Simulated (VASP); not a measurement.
Crystal: SnPbSe2.

```
Sn Pb Se
1.0
     0.00000   -3.05041   -3.05041
    -3.05041    0.00000   -3.05041
     3.05041    3.05041   -6.10082
Sn Pb Se
1 1 2
Direct
  0.50000 0.50000 0.50000
  0.00000 0.00000 0.00000
  0.75000 0.75000 0.75000
  0.25000 0.25000 0.25000
```

The cell comes from a database or a generator and needn't be the stable form of this composition.

```yaml
Program: VASP 6.6.1
Task: relaxation of cell and atoms
Functional: LDA
Potentials_or_basis: VASP PAW LDA potentials, release 64 (Sn_d, Pb_d, Se)
Cutoff: 600 eV
k_mesh: 9 × 9 × 9
Occupations: gaussian, width 0.02 eV
Spin: no spin polarisation
```

At the start: pressure -3.1 GPa; volume 28.38 Å³/atom.

Q: How do energy, volume and symmetry change on relaxing?

A: Over 8 steps the energy falls by 22.0 meV/atom and the volume is 26.66 Å³/atom (-6.1 %); space group R-3m (No. 166, to 0.05 Å).

Step by step:
```tsv
step	energy change (eV)	largest force (eV/Å)	pressure (GPa)	volume (Å³)
1	0.0000	0.2768	-3.12	113.54
2	-0.0685	0.2853	1.23	104.69
3	-0.0748	0.2843	0.13	106.55
4	-0.0814	0.2004	0.11	106.55
5	-0.0879	0.0008	0.06	106.53
6	-0.0879	0.0049	0.06	106.52
7	-0.0879	0.0049	-0.04	106.73
8	-0.0879	0.0049	-0.03	106.66
```

Final structure:
```
CELL_PARAMETERS angstrom
0.00000 -2.98713 -2.98713
-2.98713 0.00000 -2.98713
2.98868 2.98868 -5.97581
ATOMIC_POSITIONS crystal
Sn 0.50000 0.50000 0.50000
Pb 0.00000 0.00000 0.00000
Se 0.75277 0.75277 0.74170
Se 0.24723 0.24723 0.25830
```

The LDA cell relaxation behind this (4 atoms in its input) took 6.6 min on one MPI rank of Intel Xeon 6975P-C (Granite Rapids). Launch command: `mpirun -np 1 vasp_std > vasp.out`. The host was shared, so the time is rough.
